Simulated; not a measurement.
Theory: DFT PBE, scalar-relativistic, plane waves, PAW. All cells share a 420 eV cutoff and Γ-centred k meshes spaced at most about 0.3 Å⁻¹ (about 0.25 or finer for metals, 2π included). No spin polarisation in the final relaxations.

All energies are static (0 K, no zero-point motion).

Two relaxed structures of Zn2S:

A.

Space group Fm-3m (No. 225). a = 6.181 Å, b = 6.181 Å, c = 6.181 Å, α = 90.00°, β = 90.00°, γ = 90.00°
```csv
atom,site,symmetry,x,y,z
Zn,8c,-43m,0.2500,0.7500,0.7500
S,4a,m-3m,0.0000,0.0000,0.0000
```

B.

Space group P4/nmm:1 (No. 129). a = 3.558 Å, b = 3.558 Å, c = 8.687 Å, α = 90.00°, β = 90.00°, γ = 90.00°
```tsv
atom	site	symmetry	x	y	z
Zn	2a	-4m2	0.0000	0.0000	0.0000
Zn	2c	4mm	0.5000	0.0000	0.3765
S	2c	4mm	0.5000	0.0000	0.6631
```

Question: Which is lower in energy, and by how much?

Answer: B is lower, by 0.32 eV/atom. A has the anti-fluorite type, space group Fm-3m (No. 225), 19.7 Å³/atom and no gap on its mesh; B has space group P4/nmm (No. 129), 18.3 Å³/atom and no gap. Counting S atoms around Zn (those within 1.25 times the shortest such distance or 1.15 times the sum of covalent radii, 1.27 where that leaves under three; the shortest distance is added where it exceeds 1.18 times the sum of covalent radii; a slash parts the counts of unlike sites), A has Zn 4 and B has Zn 4 from 3.4 Å/5. The denser one is the lower, and pressure would at first widen the difference. In A, Zn is surrounded by 4 S at 2.68 Å and 6 Zn at 3.09 Å; S has 8 Zn at 2.68 Å. In B, Zn on a site of symmetry -4m2 is surrounded by 4 Zn at 2.52 Å; Zn on a site of symmetry 4mm has 5 S at 2.49–2.54 Å, 4 Zn at 3.31 Å and 8 Zn at 3.56–3.72 Å; around S lie 5 Zn at 2.49–2.54 Å. Both come from invented guesses.

Weakly bound directions are ill-defined at this level, which has no dispersion term (P4/nmm), and this can change margins and order among such cells. Cells relaxed within their symmetry can be saddle points.

Cost: of two of the runs behind this (PBE cell relaxation; inputs of 3 to 6 atoms), the shorter needed 16 s of wall time and the longer 1.7 min, on one thread of Intel Xeon 6975P-C (Granite Rapids). Launch command: `dft run input.yaml --threads 1 --pin off --max-ram 2560MiB --backend cpu --events-out ev --progress --plain --runs-dir out`. The hosts were shared, so the times are rough. The program was a development build.
